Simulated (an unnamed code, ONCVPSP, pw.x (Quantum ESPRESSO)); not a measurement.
Equation-of-state test of one ONCV potential (Pa (Z = 91))

ONCVPSP 4.0.1.1 (patched build) input, shortened (lines: element, Z, core and valence counts, functional; n l f; lmax; l rc ep ncon nbas qcut; lloc lpopt rc5 dvloc0; l nproj debl; icmod fcfact rcfact), PBE, scalar-relativistic:

```
  Pa 91.00   13    4        4      upf
    1    0    2.00
    2    0    2.00
    2    1    6.00
    3    0    2.00
    3    1    6.00
    3    2   10.00
    4    0    2.00
    4    1    6.00
    4    2   10.00
    4    3   14.00
    5    0    2.00
    5    1    6.00
    5    2   10.00
    5    3    2.00
    6    0    2.00
    6    1    6.00
    6    2    1.00
    3
    0    2.65    0.00    5    8    3.70
    1    3.00    0.00    4    8    5.80
    2    4.00    0.00    4    9    4.60
    3    2.15    0.00    4    9    8.30
    4    5    2.05   -1.00
    0    2    0.60
    1    2    0.70
    2    2    3.40
    3    2    0.60
    0    0.00    0.00
```

In the s channel the program set the typed energies aside and used -2.151, 0.050 Ha. In the p channel the program set the typed energies aside and used -1.293, 0.050 Ha.

Crystal test: bcc Pa in pw.x 7.5, no spin, 13³ k-points, Fermi–Dirac smearing 0.01 Ry, cutoffs 70/280 Ry. The reference is all-electron LAPW (unnamed code) with the same functional, mesh and smearing; V0 and B0 come from Birch–Murnaghan fits to the pressures at five volumes. Errors are pseudo minus all-electron; Δ is the rms difference of the E(V) curves that follow from these fits, minima aligned, over ±6 % about the mean V0. Mesh and smearing are coarse, so the numbers serve the comparison and aren't converged zero-temperature values; the lattice is a test structure that the element need not adopt.

| V (Å³/atom) | P all-electron (GPa) | P pseudo (GPa) |
| --- | --- | --- |
| 23.947 | 4.08 | 4.62 |
| 24.577 | 1.51 | 1.91 |
| 25.207 | -0.78 | -0.50 |
| 25.837 | -2.81 | -2.62 |
| 26.467 | -4.60 | -4.51 |

All-electron: a0 = 3.683 Å (V0 = 24.98 Å³/atom), B0 = 88.9 GPa.

Pseudopotential: mean pressure error (GPa): +0.30; a0 (Å): 3.687; a0 error (%): +0.12; B0 error (%): +3.8; Δ (meV/atom): 1.9. The largest radius (4.00 bohr) exceeds half the bond length (3.02 bohr), so the spheres overlap, which is one possible source of error among others.

Q: At the middle volume, how do free energy and pressure move when the wave cutoff is lowered (ecutrho kept at four times it)?

A:

```tsv
cutoff (Ry)	shift of F (meV/atom)	shift of P (GPa)
32	+1759.6	-18.38
42	+404.4	-13.97
56	+9.2	-0.76
```

The run at the middle volume (84 k-points, 13 iterations) took about 83 s on one core of a shared host (Neoverse-N1, 64 threads, 124 GiB, load 55).
